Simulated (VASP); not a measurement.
Input of a VASP 6.6.1 run:

Contents of INCAR:

```
ALGO = Normal
DIPOL = 0.5 0.5 0.500
EDIFF = 1E-6
EDIFFG = -0.02
ENCUT = 520
GGA = PS
IBRION = 2
IDIPOL = 3
ISIF = 2
ISMEAR = 0
KPAR = 4
LASPH = True
LCHARG = False
LDIPOL = True
LREAL = False
LWAVE = False
NELM = 120
NSW = 90
PREC = Accurate
SIGMA = 0.05
```

File KPOINTS:

```
k-points
0
Gamma
  9 9 1
```

File POSCAR:

```
Sr3Ti2O7
1.0
    3.8947800000      0.0000000000      0.0000000000
    0.0000000000      3.8947800000      0.0000000000
    0.0000000000      0.0000000000     28.5492707300
Sr O Ti
3 7 2
Direct
    0.0000000000      0.0000000000      0.3635769000
    0.0000000000      0.0000000000      0.5000000000
    0.0000000000      0.0000000000      0.6364231000
    0.5000000000      0.5000000000      0.3635769000
    0.0000000000      0.5000000000      0.4317884500
    0.5000000000      0.0000000000      0.4317884500
    0.5000000000      0.5000000000      0.5000000000
    0.0000000000      0.5000000000      0.5682115500
    0.5000000000      0.0000000000      0.5682115500
    0.5000000000      0.5000000000      0.6364231000
    0.5000000000      0.5000000000      0.4317884500
    0.5000000000      0.5000000000      0.5682115500
```

Potentials or basis: VASP PAW PBE potentials, release 64 (Sr_sv, O, Ti_sv).

Launch:

```bash
$ cat potpaw_PBE.64/Sr_sv/POTCAR potpaw_PBE.64/O/POTCAR potpaw_PBE.64/Ti_sv/POTCAR > POTCAR
$ mpirun -np 4 vasp_std > vasp.out
```

Q: Predict the energy gained by relaxing.

A: 29.9 meV/atom.

Q: Estimate the band gap on the k mesh.

A: 1.93 eV, indirect (least direct gap 2.13 eV).

Step by step:
| step | energy change (eV) | largest force (eV/Å) | pressure (GPa) |
| --- | --- | --- | --- |
| 1 | 0.0000 | 1.4985 | -1.53 |
| 2 | -0.2476 | 0.8365 | -1.58 |
| 3 | -0.3072 | 0.4647 | -1.57 |
| 4 | -0.3452 | 0.2885 | -1.22 |
| 5 | -0.3545 | 0.1343 | -0.93 |
| 6 | -0.3552 | 0.1988 | -0.85 |
| 7 | -0.3556 | 0.1043 | -0.89 |
| 8 | -0.3569 | 0.0486 | -0.85 |
| 9 | -0.3576 | 0.0616 | -0.81 |
| 10 | -0.3586 | 0.0366 | -0.78 |
| 11 | -0.3589 | 0.0249 | -0.76 |
| 12 | -0.3590 | 0.0081 | -0.72 |

Caveat: the PAW data sets were made with another functional, which shifts forces and pressure a little. PBEsol gaps usually lie below the measured ones, often by a third to a half.

The PBEsol relaxation behind this (12 atoms in its input) took 15 min (wall time) on 4 MPI ranks of AMD EPYC 9R45 (Zen 5). The host was shared, so the time is rough.
